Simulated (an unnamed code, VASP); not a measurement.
One calculation of SiW, two programs

INCAR

```
SYSTEM = SiW
  PREC = Accurate
  ENCUT = 520
  EDIFF = 1E-8
  ISMEAR = -1
  SIGMA = 0.05
  LREAL = .FALSE.
  LASPH = .TRUE.
  NELM = 100
  ALGO = Fast
  ISIF = 2
  LWAVE = .FALSE.
  LCHARG = .FALSE.
  GGA = PE
  LEFG = .TRUE.
  NBANDS = 16
```

File KPOINTS:

```
regular mesh
0
G
  14 14 14
  0 0 0
```

File POSCAR:

```
SiW
1.0
    0.0000000000      2.5128451315      2.5128451315
    2.5128451315      0.0000000000      2.5128451315
    2.5128451315      2.5128451315      0.0000000000
W Si
1 1
Direct
    0.0000000000      0.0000000000      0.0140697091
    0.5000000000      0.5000000000      0.5000000000
```

Input for the unnamed code:

```yaml
crystal:
  lattice:
    - [0.0, 2.5128451315, 2.5128451315]
    - [2.5128451315, 0.0, 2.5128451315]
    - [2.5128451315, 2.5128451315, 0.0]
  atoms:
    - { symbol: W, position: [0.0, 0.0, 0.0140697091] }
    - { symbol: Si, position: [0.5, 0.5, 0.5] }
kpoints:
  mp_grid: { grid: [14, 14, 14] }
scf:
  occupations: { method: fermi_dirac, width: 0.05 }
hamiltonian:
  xc: pbe
  pseudopotentials: { kind: paw }
output:
  forces: true
  stress: true
  eigenvalues: true
  efg: { contact_densities: true }
```

Alike in both runs: task electric field gradients; functional PBE; k mesh 14 × 14 × 14; occupations fermi-dirac, width 0.05 eV; no spin polarisation.

```csv
,VASP,unnamed code
version,VASP 6.6.1,unnamed code
potentials or method,"VASP PAW PBE potentials, release 64 (W_sv, Si)","PAW with the unnamed code's default frozen-core files, scalar-relativistic"
plane-wave cutoff (eV),520,420
valence electrons in the cell,18,18
```

The unnamed code gave:

```
pressure (GPa)                                                 : 0.2
largest component of the traceless stress (GPa)                : 0.30
rms of the force components (eV/Å)                             : 0.289
Vzz of the field gradient on the site that differs most (V/Å²) : -0.9
```

Problem. What did VASP give for the same quantities?

Solution. Pressure (GPa): 0.3; largest component of the traceless stress (GPa): 0.30; rms of the force components (eV/Å): 0.289; Vzz of the field gradient on the site that differs most (V/Å²): -0.6.

Atom by atom the forces differ by 0.000 eV/Å (rms over components). The unnamed code warned: «gradients_without_spin_orbit».

Spin-orbit coupling is left out, which matters for the levels of W.
